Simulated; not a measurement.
# A series in volume ratio on LaAg

All results are calculated. Plane-wave density functional theory, PAW datasets, Gaussian smearing 0.05 eV: equation of state, the given zero-pressure cell scaled in volume with shape and atoms relaxed.

The cell before it is scaled or strained (space group Pm-3m, No. 221):
```
LaAg
1.0
      3.7550     0.0000     0.0000
      0.0000     3.7550     0.0000
      0.0000     0.0000     3.7550
La Ag
1 1
Direct
  0.00000 0.00000 0.00000
  0.50000 0.50000 0.50000
```

Settings of every row: functional BLYP; exact exchange fraction 0; fraction rule fixed; exchange screening 0 Å⁻¹; dispersion D3(BJ); spin treatment none; moment partition spheres; spin axis none; wave cutoff 420 eV; k mesh 8x8x8.

Atom hubbard u: 0 on all atoms.

Limits: no spin-orbit coupling, which matters for these elements.

```
row  volume ratio  V (Å³/atom)  pressure (GPa)  energy above given cell (meV per atom)
  1          0.96       25.413            2.69                                    8.73
  2          0.98       25.943            1.29                                    2.15
  3             1       26.472            0.04                                       0
  4          1.02       27.002            -1.1                                     1.8
  5          1.04       27.531               ?                                       ?
```

Question: what pressure and energy above given cell should row 5 give?

Worked fit of pressure. Take u = (V_r/V)^(2/3) − 1 with V_r = 26.208 Å³ an atom, which is twice the finite (Eulerian) strain; such expansions in the strain, on which the Birch-Murnaghan equation of state is built, carry the rest volume and the bulk modulus. The shown rows have u = 0.02075, 0.0068, -0.00666, -0.0197. Least squares give pressure = 0.647 + 93.38 × u + 240.7 × u² GPa; a straight line predicts inner rows, each left out in turn, worse (root mean square 0.063 against 0.0082 GPa). All shown rows lie on it to the printed digit. The pressure vanishes at u = -0.0071, or V = 26.49 Å³ an atom, and there the bulk modulus with shape and atoms relaxed is B = −V dP/dV = (2/3)(1 + u) dP/du = 59.6 GPa. The withheld row has u = -0.0323, so the fit gives 0.647 + 93.38 × (-0.0323) + 240.7 × (-0.0323)² = -2.12 GPa.

The calculation gave -2.12 GPa. The fit meets it to the printed digit. This row lies beyond the range of the fit.

Worked fit of energy above given cell. Take u = (V_r/V)^(2/3) − 1 with V_r = 26.208 Å³ an atom, which is twice the finite (Eulerian) strain; such expansions in the strain, on which the Birch-Murnaghan equation of state is built, carry the rest volume and the bulk modulus. The shown rows have u = 0.02075, 0.0068, -0.00666, -0.0197. Least squares give energy above given cell = 0.551 + 159.32 × u + 11311.7 × u² meV per atom; a straight line predicts inner rows, each left out in turn, worse (root mean square 2.9 against 0.017 meV per atom). The rows lie off it by 0.00, -0.01, 0.01, 0.00. Its lowest point lies at u = -0.0070, or V = 26.49 Å³ an atom, and the curvature there gives the bulk modulus with shape and atoms relaxed, B = (4/9)(1 + u)² E″(u)/V = 60 GPa. The withheld row has u = -0.0323, so the fit gives 0.551 + 159.32 × (-0.0323) + 11311.7 × (-0.0323)² = 7.21 meV per atom.

The calculation gave 7.16 meV per atom. The fit lies 0.05 meV per atom (0.57 % of the column's range) above it; its largest miss of a shown row is 0.01 meV per atom. This row lies beyond the range of the fit.

Cost: 5 of the runs behind this (inputs of 2 atoms) took 0.82 to 0.85 s of wall time each (median 0.85 s), on 4 threads of Arm Neoverse V1. Launch command: `dft run input.yaml --threads 4 --pin off --max-ram 6144MiB --backend cpu --events-out ev --progress --plain --runs-dir out`. The hosts were shared with other jobs. The program was a development build.
